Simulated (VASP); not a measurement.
# MgS in VASP: work function with PBE+D3(BJ)

Aim: the work function of MgS with PBE+D3(BJ).

Program: VASP 6.6.1. These are calculated values, not measurements. Logs are shortened: lines on timing, memory, paths and dates and some standing lists are left out, and cuts for length are marked.

### Step 1. Starting point

The cell holds a slab with vacuum, 12 atoms: a = 3.641 Å, b = 3.641 Å, c = 26.873 Å, α = 90.00°, β = 90.00°, γ = 90.00°.

The cell was built by a generator and needn't be a form met in nature.

### Step 2. Work function, PBE+D3(BJ)

Input file INCAR:

```
SYSTEM = MgS
PREC     = Accurate       ! precision mode
ENCUT    = 520            ! plane-wave cutoff, eV
EDIFF    = 1E-6           ! SCF threshold, eV
ISMEAR   = 0              ! smearing method
SIGMA    = 0.03           ! smearing width, eV
LREAL    = .False.        ! projectors in reciprocal space
LASPH    = .True.         ! aspherical terms in the spheres
NELM     = 60             ! most SCF steps
ALGO     = Fast           ! electronic algorithm
ISIF     = 2              ! what is computed and relaxed
LWAVE    = .False.        ! write WAVECAR
LCHARG   = .True.         ! write CHGCAR
LDIPOL   = .True.       
IDIPOL   = 3            
DIPOL    = 0.5 0.5 0.500
GGA      = PE             ! functional
IVDW     = 12             ! dispersion correction
LVHAR    = .True.       
LVACPOTAV= .True.       
KPAR     = 4
```

Input file KPOINTS:

```
regular mesh
0
Gamma
  7 7 1
  0 0 0
```

Input file POSCAR:

```
MgS                                     
1.0
    3.6409635300      0.0000000000      0.0000000000
    0.0000000000      3.6409635300      0.0000000000
    0.0000000000      0.0000000000     26.8727500000
  Mg              S             
     6     6
Direct
     0.0000000000000000    0.0000000000000000    0.2646122163858822
     0.5000000000000000    0.5000000000000000    0.3541354825961580
     0.0000000000000000    1.0000000000000000    0.4530065167319535
     0.5000000000000000    0.5000000000000000    0.5469934832680465
     1.0000000000000000    0.0000000000000000    0.6458645174038423
     0.5000000000000000    0.5000000000000000    0.7353877836141179
     0.5000000000000000    0.5000000000000000    0.2568572216973631
     0.0000000000000000    0.0000000000000000    0.3573256263414088
     0.5000000000000000    0.5000000000000000    0.4515068925226940
     0.0000000000000000    1.0000000000000000    0.5484931074773057
     0.5000000000000000    0.5000000000000000    0.6426743736585911
     1.0000000000000000    1.0000000000000000    0.7431427783026368
```

Potentials or basis: VASP PAW PBE potentials, release 64 (Mg, S).

Run with:

```bash
$ cat potpaw_PBE.64/Mg/POTCAR potpaw_PBE.64/S/POTCAR > POTCAR
$ mpirun -np 4 vasp_std > vasp.out
```

OUTCAR:

```text
SYSTEM = MgS
   PREC = Accurate
   ENCUT = 520
   EDIFF = 1E-6
   ISMEAR = 0
   LREAL = .False.
   LASPH = .True.
   NELM = 60
   ISIF = 2
   GGA = PE
   IVDW = 12
 IVDW          = 12

 ion  position               nearest neighbor table
   1  0.000  0.000  0.265-   8 2.49   7 2.58   7 2.58   7 2.58   7 2.58   2 3.52   2 3.52   2 3.52
                             2 3.52
   2  0.500  0.500  0.354-   8 2.58   8 2.58   8 2.58   8 2.58   7 2.61   9 2.62   1 3.52   1 3.52
                             1 3.52   1 3.52
   3  0.000  0.000  0.453-  10 2.57   8 2.57   9 2.57   9 2.57   9 2.57   9 2.57   4 3.61   4 3.61
                             4 3.61   4 3.61
   4  0.500  0.500  0.547-   9 2.57  11 2.57  10 2.57  10 2.57  10 2.57  10 2.57   3 3.61   3 3.61
                             3 3.61   3 3.61
   5  0.000  0.000  0.646-  11 2.58  11 2.58  11 2.58  11 2.58  12 2.61  10 2.62   6 3.52   6 3.52
                             6 3.52   6 3.52
   6  0.500  0.500  0.735-  11 2.49  12 2.58  12 2.58  12 2.58  12 2.58   5 3.52   5 3.52   5 3.52
                             5 3.52
   7  0.500  0.500  0.257-   1 2.58   1 2.58   1 2.58   1 2.58   2 2.61
   8  0.000  0.000  0.357-   1 2.49   3 2.57   2 2.58   2 2.58   2 2.58   2 2.58
   9  0.500  0.500  0.452-   4 2.57   3 2.57   3 2.57   3 2.57   3 2.57   2 2.62
  10  0.000  0.000  0.548-   3 2.57   4 2.57   4 2.57   4 2.57   4 2.57   5 2.62
  11  0.500  0.500  0.643-   6 2.49   4 2.57   5 2.58   5 2.58   5 2.58   5 2.58
  12  0.000  0.000  0.743-   6 2.58   6 2.58   6 2.58   6 2.58   5 2.61

  LATTYP: Found a simple tetragonal cell.
 ALAT       =     3.6409635300
 C/A-ratio  =     7.3806699184

  Lattice vectors:

 A1 = (   3.6409635300,   0.0000000000,   0.0000000000)
 A2 = (   0.0000000000,   3.6409635300,   0.0000000000)
 A3 = (   0.0000000000,   0.0000000000,  26.8727500000)

Analysis of symmetry for initial positions (statically):
=====================================================================
 Subroutine PRICEL returns:
 Original cell was already a primitive cell.

 Routine SETGRP: Setting up the symmetry group for a
 simple tetragonal supercell.

 Subroutine GETGRP returns: Found 16 space group operations
 (whereof  8 operations were pure point group operations)
 out of a pool of 16 trial point group operations.

The static configuration has the point symmetry C_4v.
 The point group associated with its full space group is D_4h.

Analysis of symmetry for dynamics (positions and initial velocities):
=====================================================================
 Subroutine PRICEL returns:
 Original cell was already a primitive cell.

 Routine SETGRP: Setting up the symmetry group for a
 simple tetragonal supercell.

 Subroutine GETGRP returns: Found 16 space group operations
 (whereof  8 operations were pure point group operations)
 out of a pool of 16 trial point group operations.

The dynamic configuration has the point symmetry C_4v.
 The point group associated with its full space group is D_4h.

 Subroutine INISYM returns: Found 16 space group operations
 (whereof  8 operations are pure point group operations),
 and found     1 'primitive' translations

----------------------------------------------------------------------------------------

                                     Primitive cell

  volume of cell :     356.2417

  direct lattice vectors                    reciprocal lattice vectors
     3.640963530  0.000000000  0.000000000     0.274652573  0.000000000  0.000000000
     0.000000000  3.640963530  0.000000000     0.000000000  0.274652573  0.000000000
     0.000000000  0.000000000 26.872750000     0.000000000  0.000000000  0.037212418

  length of vectors
     3.640963530  3.640963530 26.872750000     0.274652573  0.274652573  0.037212418

  position of ions in fractional coordinates (direct lattice)
     0.000000000  0.000000000  0.264612216
     0.500000000  0.500000000  0.354135483
     0.000000000  0.000000000  0.453006517
     0.500000000  0.500000000  0.546993483
     0.000000000  0.000000000  0.645864517
     0.500000000  0.500000000  0.735387784
     0.500000000  0.500000000  0.256857222
     0.000000000  0.000000000  0.357325626
     0.500000000  0.500000000  0.451506893
     0.000000000  0.000000000  0.548493107
     0.500000000  0.500000000  0.642674374
     0.000000000  0.000000000  0.743142778
[... 35 lines left out ...]
     0.000000000  0.000000000  0.000000000

 Subroutine IBZKPT returns following result:
 ===========================================

 Found     10 irreducible k-points:

 Following reciprocal coordinates:
            Coordinates               Weight
  0.000000  0.000000  0.000000      1.000000
  0.142857  0.000000  0.000000      4.000000
  0.285714  0.000000  0.000000      4.000000
  0.428571  0.000000  0.000000      4.000000
  0.142857  0.142857  0.000000      4.000000
  0.285714  0.142857  0.000000      8.000000
  0.428571  0.142857  0.000000      8.000000
  0.285714  0.285714  0.000000      4.000000
  0.428571  0.285714  0.000000      8.000000
  0.428571  0.428571  0.000000      4.000000
   k-points           NKPTS =     10   k-points in BZ     NKDIM =     10   number of bands    NBANDS=     31
   number of dos      NEDOS =    301   number of ions     NIONS =     12
   total plane-waves  NPLWV = 156800
   dimension x,y,z NGX =    28 NGY =   28 NGZ =  200
   dimension x,y,z NGXF=    56 NGYF=   56 NGZF=  400
   ions per type =               6   6
   NGX,Y,Z   is equivalent  to a cutoff of  12.78, 12.78, 12.37 a.u.
   NGXF,Y,Z  is equivalent  to a cutoff of  25.57, 25.57, 24.75 a.u.
 SYSTEM =  MgS
   PREC   = accura    normal or accurate (medium, high low for compatibility)
   ISTART =      0    job   : 0-new  1-cont  2-samecut
   ICHARG =      2    charge: 1-file 2-atom 10-const
   ISPIN  =      1    spin polarized calculation?
   LNONCOLLINEAR =      F non collinear calculations
   LSORBIT =      F    spin-orbit coupling
   LASPH  =      T    aspherical Exc in radial PAW
   ENCUT  =  520.0 eV  38.22 Ry    6.18 a.u.   6.77  6.77 49.97*2*pi/ulx,y,z
   NELM   =     60;   NELMIN=  2; NELMDL= -5     # of ELM steps
   EDIFF  = 0.1E-05   stopping-criterion for ELM
   LREAL  =      F    real-space projection
   EDIFFG = 0.1E-04   stopping-criterion for IOM
   NSW    =      0    number of steps for IOM
   IBRION =     -1    ionic relax: 0-MD 1-quasi-New 2-CG
   NFREE  =      0    steps in history (QN), initial steepest desc. (CG)
   ISIF   =      2    stress and relaxation
   ISYM   =      2    0-nonsym 1-usesym 2-fastsym
   POTIM  = 0.5000    time-step for ionic-motion
   TEBEG  =    0.0;   TEEND  =   0.0 temperature during run
   PSTRESS=    0.0 pullay stress
   NELECT =      48.0000    total number of electrons
   NUPDOWN=      -1.0000    fix difference up-down
   EMIN   =  10.00;   EMAX   =-10.00  energy-range for DOS
   EFERMI =   0.00;   METHOD = LEGACY
   ISMEAR =     0;   SIGMA  =   0.03  broadening in eV -4-tet -1-fermi 0-gaus
   EFERMI_NEDOS =   21; number of points for ismear=-14 and -15
   IALGO  =     68    algorithm
   IMIX   =      4    mixing-type and parameters
     AMIX     =   0.40;   BMIX     =  1.00
     AMIX_MAG =   1.60;   BMIX_MAG =  1.00
  volume/ion in A,a.u.               =      29.69       200.34
  Fermi-wavevector in a.u.,A,eV,Ry     =   0.839280  1.586010  9.583825  0.704391
  Thomas-Fermi vector in A             =   1.953473
   LORBIT       =      0    0 simple, 1 ext, 2 COOP (PROOUT), +10 PAW based schemes
   GGA     = PE    functional components
   LHFCALC =     F    Hartree Fock is set to
   AEXX    =    0.0000 exact exchange contribution
   IVDW    =    12    specifies the selected vdW correction
   LEPSILON=     F    determine dielectric tensor
   LRPA    =     F    only Hartree local field effects (RPA)
 non-spin polarized calculation
 RMM-DIIS sequential band-by-band and
 Gauss-broadening in eV      SIGMA  =   0.03
  energy-cutoff  :      520.00
  volume of cell :      356.24
 maximum number of plane-waves:      9648
 NGX is ok and might be reduce to    28
   NGX = 13   NGY = 13   NGZ = 99

 dipolmoment           0.000000      0.000000     -0.000000 electrons x Angstroem

 number of electron      48.0000004 magnetization

 dipolmoment           0.000000      0.000000      0.000000 electrons x Angstroem

 Free energy of the ion-electron system (eV)
  ---------------------------------------------------
  ext. energy  EPLUGINS =         0.00000000
  ---------------------------------------------------
  free energy    TOTEN  =       -50.33308992 eV

  energy without entropy =      -50.33308992  energy(sigma->0) =      -50.33308992

 E-fermi :   0.1055     XC(G=0):  -6.1628

 val. band max:       -0.0601877968   @ k =   0.0000   0.0000   0.0000
 cond. band min:       3.0193755522   @ k =   0.4286   0.4286   0.0000
 fundamental gap:      3.0795633490
 Fermi energy:         0.1054612398

 k-point     1 :       0.0000    0.0000    0.0000
  band No.  band energies     occupation
      1     -12.7289      2.00000
      2     -12.4994      2.00000
      3     -12.0371      2.00000
      4     -11.6049      2.00000
      5     -11.3172      2.00000
      6     -11.1031      2.00000
[... 329 lines left out ...]
     30       4.7206      0.00000
     31       4.7244      0.00000

------------------------ aborting loop because EDIFF is reached ----------------------------------------

 Edisp (eV)   -3.79811

 E8    (eV) :    -1.5586

  FORCE on cell =-STRESS in cart. coord.  units (eV):
  Direction    XX          YY          ZZ          XY          YZ          ZX
  --------------------------------------------------------------------------------------
  -------------------------------------------------------------------------------------
  Total      -2.34001    -2.34001     0.01910     0.00000     0.00000     0.00000
  in kB     -10.52406   -10.52406     0.08589     0.00000     0.00000     0.00000
  external pressure =       -6.99 kB  Pullay stress =        0.00 kB

 VOLUME and BASIS-vectors are now :
 -----------------------------------------------------------------------------
  energy-cutoff  :      520.00
  volume of cell :      356.24
      direct lattice vectors                 reciprocal lattice vectors
     3.640963530  0.000000000  0.000000000     0.274652573  0.000000000  0.000000000
     0.000000000  3.640963530  0.000000000     0.000000000  0.274652573  0.000000000
     0.000000000  0.000000000 26.872750000     0.000000000  0.000000000  0.037212418

 POSITION                                       TOTAL-FORCE (eV/Angst)
 -----------------------------------------------------------------------------------
      0.00000      0.00000      7.11086         0.000000      0.000000     -0.003537
      1.82048      1.82048      9.51659         0.000000      0.000000     -0.002930
      0.00000      0.00000     12.17353         0.000000      0.000000      0.004676
      1.82048      1.82048     14.69922         0.000000     -0.000000     -0.004676
      0.00000      0.00000     17.35616         0.000000     -0.000000      0.002930
      1.82048      1.82048     19.76189        -0.000000      0.000000      0.003537
      1.82048      1.82048      6.90246         0.000000      0.000000     -0.004046
      0.00000      0.00000      9.60232         0.000000      0.000000     -0.000527
      1.82048      1.82048     12.13323         0.000000     -0.000000      0.001645
      0.00000      0.00000     14.73952         0.000000      0.000000     -0.001645
      1.82048      1.82048     17.27043         0.000000     -0.000000      0.000527
      0.00000      0.00000     19.97029         0.000000     -0.000000      0.004046
 -----------------------------------------------------------------------------------
    total drift:                               -0.000000      0.000000      0.000000

  FREE ENERGIE OF THE ION-ELECTRON SYSTEM (eV)
  ---------------------------------------------------
  free  energy   TOTEN  =       -54.1311972728 eV

  energy  without entropy=      -54.1311972728  energy(sigma->0) =      -54.13119727

 vacuum level on the upper side and lower side of the slab         5.427         5.427
```

It took 65 s on 4 MPI ranks of Intel Xeon Platinum 8488C (Sapphire Rapids), shared host; peak memory 0.41 GiB.

Results:

| Item | Value |
| --- | --- |
| Free energy | -54.1312 eV |
| Largest force | 0.005 eV/Å |
| Band gap on the k mesh | 3.08 eV, indirect (least direct gap 3.15 eV) |
| Dispersion energy per atom | -0.317 eV |
| Ionisation potential of the upper face | 5.49 eV |

Forces on the atoms (eV/Å):
```
Mg   0.000  0.000 -0.004
Mg   0.000  0.000 -0.003
Mg   0.000  0.000  0.005
Mg   0.000  0.000 -0.005
Mg   0.000  0.000  0.003
Mg   0.000  0.000  0.004
S    0.000  0.000 -0.004
S    0.000  0.000 -0.001
S    0.000  0.000  0.002
S    0.000  0.000 -0.002
S    0.000  0.000  0.001
S    0.000  0.000  0.004
```
